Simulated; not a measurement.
Guessed and relaxed cells of Al3BP4

The cell of Al3BP4 is invented: species swapped into a database cell of MnCd3Te4 (Pmm2, No. 25), with B on the Mn sites, Al on the Cd sites and P on the Te sites. Lengths were set from tabulated atomic sizes, so they are only a guess.

POSCAR.start

```
Al B P
1.0
     3.89690    0.00000    0.00000
     0.00000    7.78142    0.00000
     0.00000    0.00000    5.47817
Al B P
3 1 4
Direct
  0.00000 0.25436 0.99986
  0.50000 0.00000 0.50138
  0.00000 0.74564 0.99986
  0.50000 0.50000 0.49918
  0.50000 0.25752 0.74387
  0.00000 0.00000 0.24603
  0.50000 0.74248 0.74387
  0.00000 0.50000 0.26594
```

Theory: DFT PBE, scalar-relativistic, plane waves, PAW. Cutoff 420 eV, Gaussian smearing, Γ-centred meshes. Cell and atoms relax first on a coarse mesh, the cell is then made exact in the group found at 0.06 to 0.08 Å, and last on a converged mesh; the steps can't lower the symmetry of their start. No spin polarisation.

POSCAR.end

```
Al B P
1.0
     3.68789    0.00000    0.00000
     0.00000    7.47501    0.00000
     0.00000    0.00000    5.33156
Al B P
3 1 4
Direct
  0.00000 0.26936 0.00184
  0.50000 0.00000 0.49815
  0.00000 0.73064 0.00184
  0.50000 0.50000 0.51019
  0.50000 0.27981 0.72731
  0.00000 0.00000 0.22711
  0.50000 0.72019 0.72731
  0.00000 0.50000 0.30626
```

The symmetry stays Pmm2 (No. 25). The volume per atom shrinks by 11.5 %, from 20.8 to 18.4 Å³. The shortest distance goes from 2.31 Å (B–P) to 2.01 Å (B–P).

```
Volume per atom                          : 18.37 Å³
Density                                  : 2.44 g/cm³
Formation energy                         : −0.435 eV/atom
Gap on the 8×4×6 mesh of the 8-atom cell : 0.99 eV
```

The zero of energy is the elements' standard structures at the same level; no fitted shifts are applied. The references include black phosphorus.

The last run used Gaussian smearing of 0.02 eV. Kohn–Sham gaps at this level usually fall short of measured ones. The reference form of P is held partly by dispersion forces, which this level lacks. A later test with randomly moved atoms came back to the same energy, though modes that don't fit the test's cell weren't probed. Another cell of the same search, in Pmn2_1, lies 41 meV/atom lower, so this cell isn't the stable form at this level.

Time and hardware: 3 of the runs behind this (PBE cell relaxation; inputs of 8 to 16 atoms) took 18 to 83 s of wall time each, on one thread of Intel Xeon 6975P-C (Granite Rapids). Launch command: `dft run input.yaml --threads 1 --pin off --max-ram 2560MiB --backend cpu --events-out ev --progress --plain --runs-dir out`. The hosts were shared, and the program was a development build.
